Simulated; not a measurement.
Li3Sb, BiF3 type (r2SCAN geometry), in the program:

```cif
data_structure
_symmetry_space_group_name_H-M 'Fm-3m'
_symmetry_Int_Tables_number 225
_cell_length_a 6.5434
_cell_length_b 6.5434
_cell_length_c 6.5434
_cell_angle_alpha 90.000
_cell_angle_beta 90.000
_cell_angle_gamma 90.000
_cell_volume 280.16
loop_
_atom_site_label
_atom_site_type_symbol
_atom_site_symmetry_multiplicity
_atom_site_Wyckoff_symbol
_atom_site_fract_x
_atom_site_fract_y
_atom_site_fract_z
_atom_site_occupancy
Li1 Li 8 c 0.25000 0.75000 0.75000 1
Li2 Li 4 b 0.50000 0.00000 0.00000 1
Sb1 Sb 4 a 0.00000 0.00000 0.00000 1
```

G0W0@PBE with 263 empty bands, a screening cutoff of 140 eV and a 4×4×4 mesh (PAW, contour deformation) gives 1.322 eV over the mesh points, from a PBE gap of 0.701 eV; it sums over 275 bands with 259 plane waves in the screening and a wave cutoff of 420 eV. The G0W0 figures hold for the stated bands, cutoff and mesh and aren't extrapolated. No spin polarisation and no zero-point or thermal motion; the cell was built from a prototype and may be hypothetical.

**Question.** Estimate the gap with starting point HSE06.

**Answer.** 1.550 eV (+0.228 eV), from a Kohn-Sham gap of 1.199 eV.

**Question.** Estimate the gap with starting point LDA.

**Answer.** 1.278 eV (-0.044 eV), from a Kohn-Sham gap of 0.721 eV.

**Question.** Estimate the gap with mesh 6×6×6, empty bands 113, screening cutoff 80 eV.

**Answer.** 1.242 eV (-0.080 eV), from a Kohn-Sham gap of 0.716 eV.

**Question.** Another run gave a Kohn-Sham gap of 0.701 eV and a G0W0 gap of 1.218 eV, summing over 125 bands with 113 plane waves in the screening and a wave cutoff of 420 eV. What was changed?

**Answer.** Empty bands 113, screening cutoff 80 eV. The counts of bands and plane waves show it.

Spin-orbit coupling is left out, which matters wherever the heavy atoms make up the band edges.

Timing: 5 timed runs behind this (inputs of 4 atoms) needed 10 s to 2 min of wall time each (median 44 s), on 2 threads (processor not recorded). Launch command: `dft run input.yaml --threads 2 --pin off --max-ram 3686MiB --backend cpu --events-out ev --progress --plain --runs-dir out`. The program was a development build.
